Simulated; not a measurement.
Computed with DFT PBE, scalar-relativistic, plane waves, PAW. Settings: cutoff 420 eV, Γ-centred meshes spaced at most about 0.3 Å⁻¹, and about 0.25 Å⁻¹ or finer for metals (2π included), Gaussian smearing. No spin polarisation.

All energies are static (0 K, no zero-point motion).

Two relaxed structures of Si2C:

1.

```yaml
crystal:
  lattice:
    - [3.23808, 0.00000, 0.00000]
    - [-1.61904, 2.80426, 0.00000]
    - [0.00000, 0.00000, 8.62521]
  atoms:
    - { symbol: Si, position: [0.00000, 0.00000, 0.36193] }
    - { symbol: Si, position: [0.33333, 0.66667, 0.07197] }
    - { symbol: Si, position: [0.00000, 0.00000, 0.63807] }
    - { symbol: Si, position: [0.66667, 0.33333, 0.92804] }
    - { symbol: C, position: [0.66667, 0.33333, 0.70728] }
    - { symbol: C, position: [0.33333, 0.66667, 0.29272] }
```

2.

```yaml
crystal:
  lattice:
    - [3.20334, 0.00000, 0.00000]
    - [-1.60167, 2.77418, 0.00000]
    - [0.00000, 0.00000, 8.93018]
  atoms:
    - { symbol: Si, position: [0.33333, 0.66667, 0.07338] }
    - { symbol: Si, position: [0.66667, 0.33333, 0.66373] }
    - { symbol: Si, position: [0.33333, 0.66667, 0.33627] }
    - { symbol: Si, position: [0.66667, 0.33333, 0.92662] }
    - { symbol: C, position: [0.00000, 0.00000, 0.40911] }
    - { symbol: C, position: [0.00000, 0.00000, 0.59089] }
```

**Question.** Which arrangement of the elements on these sites is preferred, and by what margin?

**Answer.** Cell 1 is lower, by 100 meV/atom. The two share one framework of sites and differ in which element sits where. Cell 1 has Si and C ordered on diamond sites, space group P-3m1 (No. 164), 13.1 Å³/atom and no gap on its mesh; cell 2 has Si and C ordered on diamond sites, space group P-3m1 (No. 164), 13.2 Å³/atom and no gap. Counting C atoms around Si (those within 1.25 times the shortest such distance or 1.15 times the sum of covalent radii, 1.27 where that leaves under three; the shortest distance is added where it exceeds 1.18 times the sum of covalent radii; a slash parts the counts of unlike sites), cell 1 has Si 1/3 and cell 2 has Si 3/3 from 3.5 Å. Cell 1 holds Si–Si nets (shortest 2.24 Å); cell 2 holds Si–Si nets (shortest 2.27 Å) and C–C pairs (shortest 1.62 Å). Even the lower one lies +0.25 eV/atom against the reference forms of the elements (uncorrected), so neither is stable at this level. In cell 1, Si on its first site has 3 C at 1.96 Å and 1 Si at 2.38 Å; Si on its second site is surrounded by 1 C at 1.90 Å and 3 Si at 2.24 Å; around C lie 4 Si at 1.90–1.96 Å. In cell 2, Si on its first site has 4 Si at 2.27–2.35 Å; Si on its second site has 3 C at 1.96 Å and 1 Si at 2.35 Å; C is surrounded by 1 C at 1.62 Å and 3 Si at 1.96 Å. Both come from invented guesses. The lowest form computed isn't among them: it has space group P-6m2 (No. 187), 13.0 Å³/atom and lies 8 meV/atom below the best shown.
